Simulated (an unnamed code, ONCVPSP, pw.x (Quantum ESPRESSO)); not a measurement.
**From atom to crystal: ONCV potential for Hf**

| Quantity | Value |
| --- | --- |
| Element | Hf (Z = 72) |
| Generator | ONCVPSP 4.0.1.1 (patched build) |
| Type | optimised norm-conserving Vanderbilt (ONCV) |
| Functional | PBEsol |
| Relativity | scalar-relativistic |
| Frozen core | [Kr] 4d10 4f14 |
| Valence charge | 12 |
| Reference configuration | 5s2 5p6 5d2 6s2 |
| Partial waves | 5s+6s: rc 1.60 bohr, ncon 4, nbas 8, qcut 8.5 1/bohr, 2 projectors; 5p: rc 1.50 bohr, ncon 4, nbas 7, qcut 4.6 1/bohr, 3 projectors, debl 1.3 Ha; 5d: rc 1.50 bohr, ncon 4, nbas 7, qcut 6.5 1/bohr, local |
| Local potential | the d channel |
| Core correction | polynomial model core, fcfact 0.75 |

In the p channel the program set the typed energies aside and used -1.308, 0.250, 1.550 Ha.

Atomic tests: cutoffs needed: 54 Ha and 66 Ha (the cutoffs (Ha) at which the residual kinetic energy of the hardest occupied pseudo-wave falls to 1 and 0.1 mHa per electron); ghost test: no bound ghost flagged; GHOST(+) flagged for s at 583.2 eV; configuration tests: 1 of 4 tests not solved or not reliable.

Crystal test: fcc Hf in pw.x 7.5, no spin, 13³ k-points, Fermi–Dirac smearing 0.01 Ry, cutoffs 155/620 Ry. The reference is all-electron LAPW (unnamed code) with the same functional, mesh and smearing; V0 and B0 come from Birch–Murnaghan fits to the pressures at five volumes. Errors are pseudo minus all-electron; Δ is the rms difference of the E(V) curves that follow from these fits, minima aligned, over ±6 % about the mean V0. Mesh and smearing are coarse, so the numbers serve the comparison and aren't converged zero-temperature values; the lattice is a test structure that the element need not adopt.

All-electron: a0 = 4.424 Å (V0 = 21.65 Å³/atom), B0 = 107.7 GPa.

Task: How far does the potential miss the all-electron equation of state?

Result: mean pressure error (GPa): -0.82; a0 (Å): 4.413; a0 error (%): -0.25; B0 error (%): -0.6; Δ (meV/atom): 3.9. Atomic configuration tests: 1 of 4 tests not solved or not reliable.

```tsv
V (Å³/atom)	P all-electron (GPa)	P pseudo (GPa)
20.541	6.17	5.16
21.081	2.98	2.08
21.622	0.13	-0.68
22.163	-2.43	-3.17
22.703	-4.73	-5.40
```

Task: At the middle volume, how do free energy and pressure move when the wave cutoff is lowered (ecutrho kept at four times it)?

Result:

| cutoff (Ry) | shift of F (meV/atom) | shift of P (GPa) |
| --- | --- | --- |
| 70 | +351.8 | -1.02 |
| 93 | +299.4 | -3.23 |
| 124 | +40.9 | -2.80 |

Input at the middle volume:

```
&control
  calculation='scf', prefix='x', pseudo_dir='./', outdir='./tmp', tstress=.true., disk_io='none'
/
&system
  ibrav=0, nat=1, ntyp=1, ecutwfc=155, ecutrho=620, nbnd=14,
  occupations='smearing', smearing='fd', degauss=0.01
/
&electrons
  conv_thr=1e-09, mixing_beta=0.4, electron_maxstep=70
/
ATOMIC_SPECIES
Hf 1.0 Hf.UPF
CELL_PARAMETERS angstrom
  0.00000000 2.21116910 2.21116910
  2.21116910 0.00000000 2.21116910
  2.21116910 2.21116910 0.00000000
ATOMIC_POSITIONS crystal
Hf 0.0000 0.0000 0.0000
K_POINTS automatic
13 13 13 0 0 0
```

```bash
pw.x < Hf.scf.in > Hf.scf.out
```

Lines of the output:

```
Message from routine setup:
     using ibrav=0 with symmetry is DISCOURAGED, use correct ibrav instead
     lattice parameter (alat)  =       5.9093  a.u.
     unit-cell volume          =     145.9125 (a.u.)^3
     number of electrons       =        12.00
     number of Kohn-Sham states=           14
     kinetic-energy cutoff     =     155.0000  Ry
     charge density cutoff     =     620.0000  Ry
     scf convergence threshold =      1.0E-09
     Exchange-correlation= PBESOL
     number of k points=    84  Fermi-Dirac smearing, width (Ry)=  0.0100
     iteration #  1     ecut=   155.00 Ry     beta= 0.40
     total energy              =    -136.30304485 Ry
     estimated scf accuracy    <       0.01596055 Ry
     iteration #  2     ecut=   155.00 Ry     beta= 0.40
     total energy              =    -136.30264110 Ry
     estimated scf accuracy    <       0.00314938 Ry
     iteration #  3     ecut=   155.00 Ry     beta= 0.40
     total energy              =    -136.30301336 Ry
     estimated scf accuracy    <       0.00013670 Ry
     iteration #  4     ecut=   155.00 Ry     beta= 0.40
     total energy              =    -136.30302134 Ry
     estimated scf accuracy    <       0.00000154 Ry
     iteration #  5     ecut=   155.00 Ry     beta= 0.40
     total energy              =    -136.30302191 Ry
     estimated scf accuracy    <       0.00000009 Ry
     iteration #  6     ecut=   155.00 Ry     beta= 0.40
     total energy              =    -136.30302192 Ry
     estimated scf accuracy    <          1.3E-09 Ry
     iteration #  7     ecut=   155.00 Ry     beta= 0.40
     the Fermi energy is    14.8746 ev
!    total energy              =    -136.30302192 Ry
     estimated scf accuracy    <          7.6E-11 Ry
     smearing contrib. (-TS)   =      -0.00637306 Ry
     The total energy is F=E-TS. E is the sum of the following terms:
     one-electron contribution =     -17.90992191 Ry
     hartree contribution      =      13.66829990 Ry
     xc contribution           =     -53.05305194 Ry
     ewald contribution        =     -79.00197492 Ry
     convergence has been achieved in   7 iterations
          total   stress  (Ry/bohr**3)                   (kbar)     P=       -6.82
     Message from routine punch:
     Nothing written, as per user request (disk_io='none')
```

The run at the middle volume (84 k-points, 7 iterations) took about 1.8 min on one core of a shared host (Neoverse-N1, 64 threads, 124 GiB, load 55).
